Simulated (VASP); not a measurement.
Runs of VASP 6.6.1 on SnS. The structure is cubic, space group Pm-3m (No. 221). Conventional cell: a = 3.663 Å, b = 3.663 Å, c = 3.663 Å, α = 90.00°, β = 90.00°, γ = 90.00°. Sn (site symmetry m-3m) has 8 S at 3.17 Å as nearest neighbours. S (site symmetry m-3m) has 8 Sn at 3.17 Å as nearest neighbours. The cell was built by a generator and needn't be a form met in nature.

```tsv
task	level	spin	cell	k mesh	cutoff (eV)	gap on the mesh (eV)	pressure (GPa)	relaxed volume (Å³/atom)
relaxation of cell and atoms	BLYP	off	relaxed	7 × 7 × 7	600	none	0.0	24.52
relaxation of cell and atoms	RPBE	off	relaxed	7 × 7 × 7	600	none	0.0	(a)
relaxation of cell and atoms	revPBE	off	relaxed	7 × 7 × 7	600	none	0.0	22.92
band structure	PW91	off	as given	7 × 7 × 7	520	-	-4.6	-
```

Alike in all rows: potentials or basis VASP PAW PBE potentials, release 64 (Sn_d, S); smearing fermi-dirac 0.05 eV.

Question: Fill in the values left out.

Answer: (a) 23.12.

Caveats: the PAW data sets were made with another functional, which shifts forces and pressure a little; spin-orbit coupling is left out, which moves the levels of the heavy elements (some runs).

A k mesh can miss the band edges, and the runs leave out spin-orbit coupling on Sn.

A gap of «none» marks a metal or a gap under the smearing width.

Wall time of the runs with 2 atoms in the input: RPBE cell relaxation, 16 s; revPBE cell relaxation, 16 s; BLYP cell relaxation, 17 s; PW91 band structure, 18 s. They ran on one MPI rank of Intel Xeon 6975P-C (Granite Rapids). Launch command: `mpirun -np 1 vasp_std > vasp.out`. This isn't a like-for-like benchmark. The hosts were shared with other jobs, which can slow a run.
